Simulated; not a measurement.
The guess for ZnCd2SeS2 was proposed by analogy with related compounds (Imm2, No. 44). Its size is a guess.

```cif
data_structure
_symmetry_space_group_name_H-M 'P 1'
_symmetry_Int_Tables_number 1
_cell_length_a 6.8529
_cell_length_b 6.8529
_cell_length_c 6.8529
_cell_angle_alpha 146.447
_cell_angle_beta 59.994
_cell_angle_gamma 131.814
_cell_volume 131.36
loop_
_atom_site_label
_atom_site_type_symbol
_atom_site_fract_x
_atom_site_fract_y
_atom_site_fract_z
_atom_site_occupancy
Zn1 Zn 0.00000 0.00000 0.00000 1
Cd1 Cd 0.33333 0.00000 0.33333 1
Cd2 Cd 0.66667 0.00000 0.66667 1
Se1 Se 0.25000 0.75000 0.50000 1
S1 S 0.58333 0.75000 0.83333 1
S2 S 0.91667 0.75000 0.16667 1
```

Method: DFT PBE, scalar-relativistic, plane waves, PAW. Cutoff 420 eV, Gaussian smearing, Γ-centred meshes. Cell and atoms relax first on a coarse mesh, the cell is then made exact in the group found at 0.06 to 0.08 Å, and last on a converged mesh; the steps can't lower the symmetry of their start. No spin polarisation.

A guess keeps its type if space group and coordination stay and the shape of the cell changes little (axis ratios within about 15 %, angles within 6°); the volume may change.

Question: Will the relaxed cell still be of the starting type?

Answer: It keeps its type. The symmetry stays Imm2 (No. 44). The volume per atom grows by 14.6 %, from 21.9 to 25.1 Å³. The shortest distance goes from 2.42 Å (Cd–S, Cd–Se and Zn–S) to 2.36 Å (Zn–S). Counting neighbours within 15 % of an atom's shortest distance, the start has Cd 4, S 4, Se 4, Zn 4 and the end Cd 4, S 4, Se 4, Zn 4.

The last run used an 8×8×8 mesh for its 6-atom cell and Gaussian smearing of 0.02 eV. A later test with randomly moved atoms came back to the same energy, though modes that don't fit the test's cell weren't probed.

Run times: of two of the runs behind this (PBE cell relaxation; inputs of 6 atoms), the shorter took 41 s of wall time and the longer 2.8 min, on one thread of Intel Xeon Platinum 8488C (Sapphire Rapids). Launch command: `dft run input.yaml --threads 1 --pin off --max-ram 2560MiB --backend cpu --events-out ev --progress --plain --runs-dir out`. The hosts were shared with other jobs. The program was a development build.
